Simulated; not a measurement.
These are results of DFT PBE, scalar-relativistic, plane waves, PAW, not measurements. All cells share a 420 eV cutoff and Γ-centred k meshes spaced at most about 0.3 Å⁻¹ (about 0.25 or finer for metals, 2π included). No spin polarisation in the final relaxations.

Temperature and zero-point effects are left out.

Two relaxed structures of Si₂Sn:

A.

Space group C2/m (No. 12). a = 4.788 Å, b = 4.786 Å, c = 5.533 Å, α = 90.00°, β = 108.26°, γ = 90.00°
```
atom  site  symmetry       x       y       z
  Si    4i         m  0.2759  0.0000  0.5690
  Sn    2a       2/m  0.0000  0.0000  0.0000
```

B.

Space group P6_3/mmc (No. 194). a = 3.700 Å, b = 3.700 Å, c = 10.939 Å, α = 90.00°, β = 90.00°, γ = 120.00°
| atom | site | symmetry | x | y | z |
| --- | --- | --- | --- | --- | --- |
| Si | 4f | 3m. | 0.3333 | 0.6667 | 0.9524 |
| Sn | 2c | -6m2 | 0.3333 | 0.6667 | 0.2500 |

Task: Which is lower in energy, and by how much?

Result: B is lower, by 115 meV/atom. A has Si and Sn ordered on bcc sites, space group C2/m (No. 12), 20.1 Å³/atom and no gap on its mesh; B has space group P6_3/mmc (No. 194), 21.6 Å³/atom and no gap. Counting Si atoms around Sn (those within 1.25 times the shortest such distance or 1.15 times the sum of covalent radii; the shortest distance is added where it is long for a bond), A has Sn 10 from 3.0 Å and B has Sn 8 from 3.1 Å. The lower one is the more open, so pressure narrows the difference. Even the lower one lies +0.27 eV/atom against the reference forms of the elements (uncorrected), so neither is stable at this level. In A, Si has 4 Si at 2.49–2.51 Å, 2 Sn at 3.01–3.07 Å, 2 Sn at 3.31 Å, 4 Si at 3.38 Å and 1 Sn at 3.54 Å; Sn is surrounded by 4 Si at 3.01–3.07 Å, 4 Si at 3.31 Å, 4 Sn at 3.38 Å and 2 Si at 3.54 Å. In B, Si has 3 Si at 2.38 Å and 4 Sn at 3.08–3.26 Å; Sn is surrounded by 8 Si at 3.08–3.26 Å and 6 Sn at 3.70 Å. Both come from invented guesses. A third cell relaxed alike, in P-3m1, lies 139 meV/atom below the lower of the two.

Cells relaxed within their symmetry can be saddle points.

The preference for B probably comes from its silicon network. Each Si has three neighbours at 2.38 Å, close to the bond length in diamond-type silicon, in a buckled, silicene-like sheet. In A the four nearest Si sit at 2.49–2.51 Å, so more contacts are bought with weaker ones. The Si–Sn contacts in both cells are much longer than a normal covalent bond, and tin acts more as a metallic spacer than as a tetrahedral partner.

B resembles the layered disilicides of electropositive metals, but tin has the same valence as silicon and a similar electronegativity, so it can't donate the charge that stabilises the three-bonded Si there. This suggests why B remains above the elements, which keep their own favourable bonding. The P-3m1 cell recovers only part of that deficit, in line with the well-known near-immiscibility of silicon and tin. The ordering of A and B is therefore one between two unfavourable arrangements and doesn't identify a ground state for this composition.

Time and hardware: 3 of the runs behind this (PBE cell relaxation; inputs of 3 to 6 atoms) needed 29 s to 2.7 min of wall time each, on one thread of Arm Neoverse V1. Launch command: `dft run input.yaml --threads 1 --pin off --max-ram 2560MiB --backend cpu --events-out ev --progress --plain --runs-dir out`. The hosts were shared with other jobs. The program was a development build.
